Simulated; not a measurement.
## Two states of TaCuN$_{2}$

```
Ta Cu N
1.0
     3.16942    0.00000    0.00000
    -1.41934    6.17495    0.00000
     0.00000    0.00000   17.38810
Ta Cu N
2 2 4
Cartesian
  2.1304 2.6719 2.2234
  0.5985 2.2478 4.7853
  -0.9942 6.0716 0.8574
  0.5375 5.5731 3.5770
  0.4988 2.0111 1.1110
  2.0308 1.5216 3.9488
  2.1077 3.9114 0.5261
  0.6074 3.3766 3.2831
```

Method: r2SCAN; PAW, plane waves to 500 eV, 6×3×1 Γ-centred mesh, fermi-dirac occupations (width 0.1 eV), atoms fixed.

State A: N7 up (collinear spin). State B: no moments (no spin polarisation).

**Question.** Compare the two self-consistent states.

**Answer.** State A is lower by 47.3 meV an atom at zero smearing; in free energy at this smearing B lies +40.9 meV an atom from A.

| state | free energy (meV/atom) | largest moment in a small sphere (μB) | net moment (μB/cell) | gap on mesh (eV) | pressure (GPa) | largest force (eV/Å) |
| --- | --- | --- | --- | --- | --- | --- |
| A | 0.0 | 0.97 | 2.00 | 0.08 (under the smearing) | -0.4 | 8.96 |
| B | 40.9 | 0.00 | 0.00 | 0.04 (under the smearing) | -0.7 | 8.32 |

Origin: a slab in vacuum, so it need not be a known compound. Caveats: the exchange-correlation potential is rough where the density is thin; the k mesh is coarse if the cell is a metal; atoms or cell far from equilibrium; stress is the mean over slab and vacuum.

Timing: of two timed runs behind this (inputs of 8 atoms), the shorter took 2.1 min of wall time and the longer 3 min, on one thread (processor not recorded). The program was a development build.
